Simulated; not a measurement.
All numbers below come from DFT PBE, scalar-relativistic, plane waves, PAW. All cells share a 420 eV cutoff and Γ-centred k meshes spaced at most about 0.3 Å⁻¹ (about 0.25 or finer for metals, 2π included). No spin polarisation.

All energies are static (0 K, no zero-point motion).

Question: Order these relaxed structures of IrRh₂ by energy, lowest first, with the energy over the lowest of them.
A.

```
Ir Rh
1.0
     4.33621    0.00000    0.00000
    -2.16810    3.75526    0.00000
     0.00000    0.00000    2.66888
Ir Rh
1 2
Direct
  0.00000 0.00000 0.00000
  0.33333 0.66667 0.50000
  0.66667 0.33333 0.50000
```

B.

```
Ir Rh
1.0
     2.73187    0.00000    0.00000
    -1.36594    2.36587    0.00000
     0.00000    0.00000   13.22352
Ir Rh
2 4
Cartesian
  0.0000 1.5772 3.3059
  1.3659 0.7886 9.9176
  0.0000 1.5772 12.1123
  0.0000 1.5772 7.7230
  1.3659 0.7886 1.1112
  1.3659 0.7886 5.5005
```

Answer: B (0 meV/atom), A (212 meV/atom). Forms: B P6_3/mmc; A P6/mmm. Counting all near atoms (those within 1.25 times the shortest distance at each site): B has Ir 12, Rh 12; A has Ir 14, Rh 11. Both come from invented guesses. The lowest form computed isn't among them: it has Ir and Rh ordered on fcc sites, space group P-3m1 (No. 164), 14.2 Å³/atom and lies 44 meV/atom below the best shown.

These runs have no spin–orbit coupling, which can matter for Ir. Cells relaxed within their symmetry can be saddle points. Some types were kept out of the candidates beforehand, so the set may lack a known form.
